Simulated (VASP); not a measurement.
A run of VASP 6.6.1:

File INCAR:

```
SYSTEM = SnS
PREC = Accurate
ENCUT = 520
EDIFF = 1E-7
ISMEAR = 0
SIGMA = 0.1
LREAL = .False.
LASPH = .True.
NELM = 100
ALGO = Fast
ISIF = 2
LWAVE = .False.
LCHARG = .True.
LDIPOL = .True.
IDIPOL = 3
DIPOL = 0.5 0.5 0.500
GGA = PE
IVDW = 12
LELF = .True.
LVHAR = .True.
LVACPOTAV = .True.
NBANDS = 28
```

File KPOINTS:

```
regular mesh
0
Gamma
  8 8 1
  0 0 0
```

POSCAR

```
SnS
1.0
    5.3138804313      0.0000000000      0.0000000000
    0.0000000000      5.3138804313      0.0000000000
    0.0000000000      0.0000000000     30.0000000000
Sn S
2 2
Direct
    0.0000000000      0.0000000000      0.5000000000
    0.5000000000      0.5000000000      0.5000000000
    0.0000000000      0.5000000000      0.5272516758
    0.5000000000      0.0000000000      0.4727483242
```

Potentials or basis: VASP PAW PBE potentials, release 64 (Sn_d, S).

Command:

```sh
$ cat potpaw_PBE.64/Sn_d/POTCAR potpaw_PBE.64/S/POTCAR > POTCAR
$ mpirun -np 1 vasp_std > vasp.out
```

Hardware: 1 thread of Intel(R) Xeon(R) Platinum 8488C (Sapphire Rapids) (shared host).

Q: Estimate the wall time of this run.

A: Run time: 18 min on 1 thread of Intel(R) Xeon(R) Platinum 8488C (Sapphire Rapids), on a shared host, peak memory 0.9 GiB. Counts: scf iterations 27, k points 15.
